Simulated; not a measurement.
# LaBi (NiAs-type structure)

Method: PBE, scalar-relativistic; no spin polarisation; PAW, 420 eV, 8×8×4 k-mesh, Gaussian smearing of 0.05 eV. The datasets are the program's generated set soft_2.

```xyz
4
Lattice="4.6544 0.0000 0.0000 -2.3272 4.0308 0.0000 0.0000 0.0000 8.1576" Properties=species:S:1:pos:R:3 pbc="T T T"
La    0.0000    0.0000    0.0000
La    0.0000    0.0000    4.0788
Bi    0.0000    2.6872    2.0394
Bi    2.3272    1.3436    6.1182
```

This is a trial structure: such lanthanide and actinide compounds mostly take the rock-salt structure.

Cell and atoms are those of this level's equilibrium.

The cell has space group P6_3/mmc (read at 0.01 Å). In it the stress is -0.01, -0.01, 0.01, 0.00, 0.00, 0.00 GPa and the largest force component 0.000 eV/Å. Each change below starts from this cell, without further relaxation. Stress is in GPa, positive in compression, in the order xx, yy, zz, yz, xz, xy; energies are counted from the cell above and are free energies with the smearing's entropy, which match forces and stress in a metal.

**Question.** What happens when atom 1 (La) is moved by 0.20 Å along y?

**Answer.** The energy changes by 34.6 meV per cell, and the force on it along the shift is -0.377 eV/Å (−F/u = 1.88 eV/Å²). Stress: 0.07, 0.10, 0.29, 0.27, 0.00, 0.00.
| atom | Fx (eV/Å) | Fy | Fz |
| --- | --- | --- | --- |
| La1 | 0.000 | -0.377 | -0.027 |
| La2 | 0.000 | 0.031 | 0.003 |
| Bi3 | 0.000 | 0.227 | 0.082 |
| Bi4 | 0.000 | 0.119 | -0.058 |
In a harmonic crystal the energy would rise by −½F·u = ½ × 1.88 × 0.20² eV = 37.7 meV, close to the run's value; the rest is anharmonic or numerical.

**Question.** One atom was moved along a Cartesian axis, and these forces appeared. Which atom, and about how far?
| atom | Fx (eV/Å) | Fy | Fz |
| --- | --- | --- | --- |
| La1 | -0.080 | 0.000 | 0.000 |
| La2 | 0.014 | 0.000 | 0.000 |
| Bi3 | 0.033 | -0.003 | 0.004 |
| Bi4 | 0.033 | 0.003 | -0.004 |

**Answer.** Atom 1 (La) is moved by 0.05 Å along x; the energy changes by 2.0 meV per cell.

**Question.** What stress follows from an engineering strain of -1 % in yz, atoms carried along?

**Answer.** -0.01, -0.01, 0.02, 0.31, 0.00, 0.00 GPa; the energy changes by 1.5 meV per cell.
The change of the stress over the strain gives a clamped-atom stiffness of about 31 GPa for this component.
In a harmonic crystal the energy would rise by V(½Cε² − σ₀ε), with σ₀ the stress of the unstrained cell, = 1.5 meV, which matches.

**Question.** What stress follows from an engineering strain of -1 % in xx, atoms carried along?

**Answer.** 0.72, 0.24, 0.34, 0.00, 0.00, 0.00 GPa; the energy changes by 3.3 meV per cell.
| atom | Fx (eV/Å) | Fy | Fz |
| --- | --- | --- | --- |
| La1 | 0.000 | 0.000 | 0.000 |
| La2 | 0.000 | 0.000 | 0.000 |
| Bi3 | 0.000 | -0.034 | 0.000 |
| Bi4 | 0.000 | 0.034 | 0.000 |
The change of the stress over the strain gives a clamped-atom stiffness of about 74 GPa for this component, a secant value that lies under the elastic constant in tension and over it in compression, by several per cent for each per cent of strain.
In a harmonic crystal the energy would rise by V(½Cε² − σ₀ε), with σ₀ the stress of the unstrained cell, = 3.4 meV, which matches.

**Question.** All atoms and the cell are disturbed at random:
```xyz
4
Lattice="4.6006 -0.0134 0.0496 -2.3119 4.0453 -0.0108 0.0869 0.0283 8.1569" Properties=species:S:1:pos:R:3 pbc="T T T"
La    0.1108   -0.0269    0.0187
La    0.0917    0.0195    4.0049
Bi   -0.0281    2.7628    1.9483
Bi    2.2446    1.3188    6.3022
```
Give the energy change, the stress and the forces.

**Answer.** 237.6 meV per cell; stress 1.89, 0.25, 1.10, -0.77, -1.13, 0.49 GPa.
```tsv
atom	Fx (eV/Å)	Fy	Fz
La1	-0.692	-0.049	-0.060
La2	-0.168	0.063	0.559
Bi3	0.276	-0.334	0.636
Bi4	0.585	0.320	-1.136
```

**Question.** All atoms and the cell are disturbed at random:
```
CELL_PARAMETERS angstrom
4.65708 0.04886 0.01787
-2.28622 4.03591 -0.00527
0.03132 0.00742 8.05815
ATOMIC_POSITIONS crystal
La 0.99350 0.00760 0.99905
La 0.98951 0.00590 0.48647
Bi 0.32560 0.64561 0.26582
Bi 0.69139 0.34090 0.74866
```
Give the energy change, the stress and the forces.

**Answer.** 153.1 meV per cell; stress 0.00, 0.85, 1.31, -0.36, -0.02, -0.60 GPa.
| atom | Fx (eV/Å) | Fy | Fz |
| --- | --- | --- | --- |
| La1 | 0.155 | -0.103 | -0.072 |
| La2 | 0.156 | -0.270 | 0.878 |
| Bi3 | 0.018 | 0.369 | -0.856 |
| Bi4 | -0.329 | 0.004 | 0.050 |

No spin–orbit coupling, a notable omission for heavy elements.

Cost: 7 timed runs behind this (PBE single point; inputs of 4 atoms) took 13 to 39 s of wall time each (median 33 s), on 2 threads of Arm Neoverse V1. Launch command: `dft run input.yaml --threads 2 --pin off --max-ram 2662MiB --backend cpu --events-out ev --progress --plain --runs-dir out`. The hosts were shared, and the program was a development build.
